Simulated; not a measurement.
**Trial structures of Tl₂S₃: starts and ends**

These are results of DFT PBE, scalar-relativistic, plane waves, PAW, not measurements. Settings: cutoff 420 eV, Γ-centred meshes spaced at most about 0.3 Å⁻¹, and about 0.25 Å⁻¹ or finer for metals (2π included), Gaussian smearing. No spin polarisation in the final relaxations.

Each guess was relaxed in cell and atoms at zero pressure, within the symmetry of its start. These are static total energies at zero pressure. Coordination counts S atoms around Tl (those within 1.25 times the shortest such distance or 1.15 times the sum of covalent radii; a plus sign parts nearer from farther groups; the shortest distance is added where it is long for a bond).

| guess | made from | start group | V start (Å³/atom) | end group | V end (Å³/atom) | coordination at the end | gap on mesh (eV) | E over the lowest end (meV/atom) |
| --- | --- | --- | --- | --- | --- | --- | --- | --- |
| 1 | Si2Rh3 type | P-3m1 | 26.3 | P-3m1 | 25.1 | Tl 3+5 | 0 | 271 |
| 2 | random cell | P4/mmm | 32.0 | ? | ? | ? | ? | ? |
| 3 | Mg2C3 type | C2/m | 21.9 | C2/m | 25.2 | Tl 5+1 | 0 | 0 |
| 4 | Ce2O3 type | P321 | 24.2 | P321 | 31.3 | Tl 3 | 0 | 188 |
| 5 | random cell | P4/mmm | 33.4 | P4/mmm | 31.5 | Tl 4+4 from 3.1 Å | 0 | 270 |

Guess 2 as it starts:

```yaml
crystal:
  lattice:
    - [4.29987, 0.00000, 0.00000]
    - [0.00000, 4.29987, 0.00000]
    - [0.00000, 0.00000, 8.65143]
  atoms:
    - { symbol: Tl, position: [0.00000, 0.50000, 0.00000] }
    - { symbol: Tl, position: [0.50000, 0.00000, 0.00000] }
    - { symbol: S, position: [0.00000, 0.00000, 0.22635] }
    - { symbol: S, position: [0.00000, 0.00000, 0.77365] }
    - { symbol: S, position: [0.50000, 0.50000, 0.50000] }
```

**Question.** Fill in the missing row: what does this guess relax into, and where does it rank?

**Answer.** It ends in space group P4/mmm (No. 123), with a = 5.452 Å, c = 4.672 Å, 27.8 Å³/atom and no gap. It lies 164 meV/atom over the lowest end, above guess 3 and below guess 4. Counting S atoms around Tl, this end has Tl 4+4 from 3.0 Å and the lowest (guess 3) has Tl 5+1. This end holds S–S pairs (shortest 1.94 Å); the lowest (guess 3) holds S–S units of three or more atoms (shortest 2.40 Å).

```yaml
crystal:
  lattice:
    - [5.45225, 0.00000, 0.00000]
    - [0.00000, 5.45225, 0.00000]
    - [0.00000, 0.00000, 4.67213]
  atoms:
    - { symbol: Tl, position: [0.00000, 0.50000, 0.00000] }
    - { symbol: Tl, position: [0.50000, 0.00000, 0.00000] }
    - { symbol: S, position: [0.00000, 0.00000, 0.29234] }
    - { symbol: S, position: [0.00000, 0.00000, 0.70766] }
    - { symbol: S, position: [0.50000, 0.50000, 0.50000] }
```

Formation energies are uncorrected and refer to the elements' standard structures at the same level.

**Question.** Is the lowest end bound against the elements?

**Answer.** Too close to call: its formation energy is −0.01 eV/atom. The formation energy is too near zero to say whether this cell lies below the elements.

For metals, differences of a few meV/atom aren't resolved. No dispersion correction is applied, so the spacing and binding between layers, chains or molecules are poorly described (P321), and this can change margins and order among such cells. Spin–orbit coupling, which can matter for Tl, is left out. The reference form of S is held partly by dispersion forces, which this level lacks. Cells relaxed within their symmetry can be saddle points. A lower structure may well exist outside this small set. Some types were kept out of the candidates beforehand, so the set may lack a known form.

Cost: 5 of the runs behind this (PBE cell relaxation; inputs of 5 atoms) needed 68 s to 4 min of wall time each (median 2.2 min), on one thread of Arm Neoverse V1. Launch command: `dft run input.yaml --threads 1 --pin off --max-ram 2560MiB --backend cpu --events-out ev --progress --plain --runs-dir out`. The hosts were shared with other jobs. The program was a development build.
